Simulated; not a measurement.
## An O vacancy next to an O vacancy in bixbyite In2O3, 78 atoms, charge 0 (first site at 0.610, 0.345, 0.382 in fractions of the cell)

All numbers come from an electronic-structure code (PAW, plane waves, no spin–orbit coupling) at the single k point (¼, ¼, ¼) without its symmetry partners. The atoms were relaxed with PBEsol in a fixed cell; other functionals are single points on those atoms unless said otherwise. The valence top and gap of the host come from its small cell on a dense mesh, with the band extrema sought between the mesh points, lined up by the mean potential, PBEsol gap 1.04 eV, r²SCAN gap 1.65 eV.

Cell: a = 10.161 Å, b = 10.161 Å, c = 10.161 Å, α = 90.00°, β = 90.00°, γ = 90.00°.

Nearest atoms after relaxation, from the placed atom (for vacancies from the middle of the vacant sites): In at 1.53 Å, In at 1.58 Å, O at 2.73 Å, O at 2.79 Å, O at 2.83 Å, O at 2.96 Å, O at 3.14 Å, In at 3.14 Å.

Chemical potentials μ are those of reference phases of the elements at zero temperature by the same functional (the usual solids, diamond for C, grey Sn, and the molecules H2, N2, O2, F2, Cl2, Br2 and S8).

```
functional  E(defect) − E(host) − Σ nμ + q·E_VBM (eV)  monopole (eV)  alignment (eV)  formation energy at E_F = VBM (eV)  moment (μB)              wall time, shared host
    PBEsol                                       7.39           0.00            0.00                                7.39  0 (no spin)  5.9 s on NVIDIA GB200 (relaxation)
    r²SCAN                                       8.55           0.00            0.00                                8.55  0 (no spin)                 4 s on NVIDIA GB200
```

r²SCAN one-electron levels near the gap (the ten most localised at most), from the host's valence top:

```
level (eV)  spin  filling  atoms sharing it  element of the atom with most weight
     -0.25  both     2.00              38.4                                spread
     -0.23  both     2.00              40.0                                spread
     -0.21  both     2.00              39.9                                spread
     -0.20  both     2.00              35.1                                spread
     -0.19  both     2.00              39.6                                spread
     -0.15  both     2.00              31.8                                spread
     -0.11  both     2.00              36.3                                spread
     -0.09  both     2.00              37.5                                spread
     -0.06  both     2.00              36.8                                spread
      0.65  both     2.00              11.8                                    In
```

All elements are taken at their own reference at once; growth conditions shift these energies, within the limits that competing phases set.

One k point and a cell of this size can leave errors of several tenths of an eV in such numbers.
